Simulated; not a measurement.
Theory: DFT PBE, scalar-relativistic, plane waves, PAW. All cells share a 420 eV cutoff and Γ-centred k meshes spaced about 0.3 Å⁻¹ or finer (0.25 for metals, 2π included). No spin polarisation.

Temperature and zero-point effects are left out.

Two forms of Cs3TlN2 were relaxed alike.

A.

```
Cs Tl N
1.0
     6.41288    0.00000    0.00000
    -3.20644    5.55372    0.00000
     0.00000    0.00000   10.45377
Cs Tl N
3 1 2
Direct
  0.66667 0.33333 0.50000
  0.33333 0.66667 0.75532
  0.33333 0.66667 0.24468
  0.00000 0.00000 0.50000
  0.66667 0.33333 0.94641
  0.66667 0.33333 0.05359
```

B.

```
Cs Tl N
1.0
     9.31234    0.00000    0.00000
    -4.65617    8.06472    0.00000
     0.00000    0.00000    6.91867
Cs Tl N
3 1 2
Cartesian
  4.6562 0.0000 3.4593
  -2.3281 4.0324 3.4593
  2.3281 4.0324 3.4593
  0.0000 0.0000 3.4593
  0.0000 0.0000 6.3581
  0.0000 0.0000 0.5605
```

**Question.** Which is lower in energy, and by how much?

**Answer.** A is lower, by 121 meV/atom. A has space group P-6m2 (No. 187), 62.1 Å³/atom and no gap on its mesh; B has space group P6/mmm (No. 191), 86.6 Å³/atom and no gap. Counting N atoms around Cs and Tl (those within 1.25 times the shortest such distance or 1.15 times the sum of covalent radii; a plus sign parts nearer from farther groups; the shortest distance is added where it is long for a bond; a slash parts the counts of unlike sites), A has Cs 2+2 from 4.7 Å/3+3 from 4.2 Å, Tl 6+6 from 6.0 Å and B has Cs 4+4 from 5.5 Å, Tl 2 from 2.9 Å. A and B both hold N–N pairs as short as in free N₂ molecules. The denser one is the lower, and pressure would at first widen the difference. In A, Cs on a site of symmetry -6m2 is surrounded by 3 Tl at 3.70 Å, 6 Cs at 4.56 Å and 2 N at 4.67 Å; Tl has 3 Cs at 3.70 Å and 6 Cs at 4.56 Å; N is surrounded by 1 N at 1.12 Å, 3 Cs at 4.21 Å and 4 Cs at 4.67–4.84 Å; 1 more site not described. In B, Cs has 2 Tl at 4.66 Å and 4 Cs at 4.66 Å; Tl is surrounded by 2 N at 2.90 Å, 2 N at 4.02 Å and 6 Cs at 4.66 Å; N has 1 N at 1.12 Å and 1 Tl at 2.90 Å. Both come from trial cells of a structure search.

These runs have no spin–orbit coupling, which can matter for Tl. Cells relaxed within their symmetry can be saddle points.

Timing: of two of the runs behind this (PBE cell relaxation; inputs of 6 atoms), the shorter needed 42 s of wall time and the longer 1.7 min, on one thread of Intel Xeon 6975P-C (Granite Rapids). Launch command: `dft run input.yaml --threads 1 --pin off --max-ram 2560MiB --backend cpu --events-out ev --progress --plain --runs-dir out`. The hosts were shared, so the times are rough. The program was a development build.
